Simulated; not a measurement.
# Polymorphs of MgZnTe₃

Theory: DFT PBE, scalar-relativistic, plane waves, PAW. All cells share a 420 eV cutoff and Γ-centred k meshes spaced at most about 0.3 Å⁻¹ (about 0.25 or finer for metals, 2π included). No spin polarisation.

The zero of energy is the elements' standard structures at the same level; no fitted shifts are applied.

All energies are static (0 K, no zero-point motion). Only the structures computed here compete, so a lower one can exist. These runs have no spin–orbit coupling, which can matter for Te. The reference form of Te is held partly by dispersion forces, which this level lacks.

Invented guesses were relaxed alike, and ends that match in structure were merged. ΔE counts from the first row. Coordination counts Te atoms around Mg and Zn (those within 1.25 times the shortest such distance or 1.15 times the sum of covalent radii, 1.27 where that leaves under three; a plus sign parts nearer from farther groups; the shortest distance is added where it exceeds 1.18 times the sum of covalent radii). The ends were matched against large subsets of the Crystallography Open Database and the Materials Project, so a missing match doesn't prove that a structure is unreported.

```csv
#,reached from,type and space group,atoms,Å³/atom,coordination,ΔE (meV/atom),gap on mesh (eV),in databases
1,Ag3SI type (R32),R32 (No. 155),5,32.2,"Mg 3, Zn 6",0,0.00,no match
2,TlZnF3 type (P4mm),P4mm (No. 99),5,34.7,"Mg 4, Zn 1+5",157,0.00,no match
3,ZrBRh3 type (Pm-3m),"cubic perovskite, Pm-3m (No. 221)",5,30.4,"Mg 12 from 3.8 Å, Zn 6",466,0.00,no match
4,random cell,P4/mmm (No. 123),5,35.6,"Mg 8 from 3.9 Å, Zn 2",514,0.00,no match
5,random cell,"cubic perovskite, Pm-3m (No. 221)",5,33.1,"Mg 6, Zn 12 from 3.9 Å",576,0.00,no match
```

The lowest: Space group R32 (No. 155), trigonal, a = 7.634 Å, c = 9.563 Å. Mg is surrounded by 3 Te at 2.77 Å; around Zn lie 6 Te at 2.92 Å; around Te lie 1 Mg at 2.77 Å, 2 Zn at 2.92 Å and 2 Te at 3.21 Å. Its energy over the elements is −0.22 eV/atom. Whether it is stable depends on the other phases of the system, which aren't compared here. An observed structure of this formula, if there is one, may be missing.

```cif
data_structure
_symmetry_space_group_name_H-M 'R32:H'
_symmetry_Int_Tables_number 155
_cell_length_a 7.6344
_cell_length_b 7.6344
_cell_length_c 9.5627
_cell_angle_alpha 90.000
_cell_angle_beta 90.000
_cell_angle_gamma 120.000
_cell_volume 482.69
loop_
_atom_site_label
_atom_site_type_symbol
_atom_site_symmetry_multiplicity
_atom_site_Wyckoff_symbol
_atom_site_fract_x
_atom_site_fract_y
_atom_site_fract_z
_atom_site_occupancy
Mg1 Mg 3 b 0.33333 0.66667 0.16667 1
Zn1 Zn 3 a 0.00000 0.00000 0.00000 1
Te1 Te 9 e 0.97099 0.30432 0.16667 1
```

The second: Space group P4mm (No. 99), tetragonal, a = 5.586 Å, c = 5.558 Å. Mg has 4 Te at 2.84 Å; Zn is surrounded by 1 Te at 2.64 Å and 5 Te at 2.92–2.94 Å; around Te on a site of symmetry 2mm lie 2 Mg at 2.84 Å, 2 Zn at 2.94 Å and 2 Te at 3.43 Å; Te on a site of symmetry 4mm is surrounded by 1 Zn at 2.64 Å, 1 Zn at 2.92 Å and 4 Te at 3.43 Å. Counting Te atoms around Mg and Zn, the first has Mg 3, Zn 6 and the second has Mg 4, Zn 1+5. Cells relaxed within their symmetry can be saddle points. Some structure types and database cells were kept out of the candidates from the start, so a known form may be missing.
